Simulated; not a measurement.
**Two runs on Na₃P**

The structure comes from a relaxation in the same program, started in the D03 type, and has space group Fm-3m. Whether it is a known phase or the ground state wasn't checked.

First run: DFT, PBE, all-electron PAW with datasets made for the crystal, scalar-relativistic.

Command: `dft run input.yaml --threads 1 --pin off --max-ram 3072MiB --backend cpu --events-out ev --progress --plain --runs-dir out` The run took about 12 s on 1 thread of a shared machine.

```yaml
crystal:
  lattice:
    - [0.0, 3.4967300524, 3.4967300524]
    - [3.4967300524, 0.0, 3.4967300524]
    - [3.4967300524, 3.4967300524, 0.0]
  atoms:
    - { symbol: P, position: [0.0, 0.0, 0.0] }
    - { symbol: Na, position: [0.5, 0.5, 0.5] }
    - { symbol: Na, position: [0.25, 0.25, 0.25] }
    - { symbol: Na, position: [0.75, 0.75, 0.75] }
kpoints:
  mp_grid: { grid: [9, 9, 9] }
  band_path:
    path:
      - [0.0, 0.0, 0.0]
      - [0.5, 0.0, 0.5]
      - [0.625, 0.25, 0.625]
      - [0.375, 0.375, 0.75]
      - [0.0, 0.0, 0.0]
      - [0.5, 0.5, 0.5]
      - [0.5, 0.25, 0.75]
      - [0.5, 0.0, 0.5]
    npoints: 8
scf:
  occupations: { method: fermi_dirac, width: 0.08 }
hamiltonian:
  xc: pbe
  pseudopotentials: { kind: all_electron, datasets: crystal }
output:
  forces: true
  stress: true
  eigenvalues: true
  efg: { contact_densities: true }
```

Result: converged; pressure 0.01 GPa; gap on the k mesh 0.56 eV (the mesh can miss the band edges); 9 SCF iterations.

The input is then changed:

```diff
@@ -25,5 +25,5 @@
   occupations: { method: fermi_dirac, width: 0.08 }
 hamiltonian:
-  xc: pbe
+  xc: lda
   pseudopotentials: { kind: all_electron, datasets: crystal }
 output:
```

(1) Predict the outcome of the changed run.

Results:

(1) It converged; pressure -2.30 GPa; gap on the k mesh 0.40 eV (the mesh can miss the band edges); 8 SCF iterations.
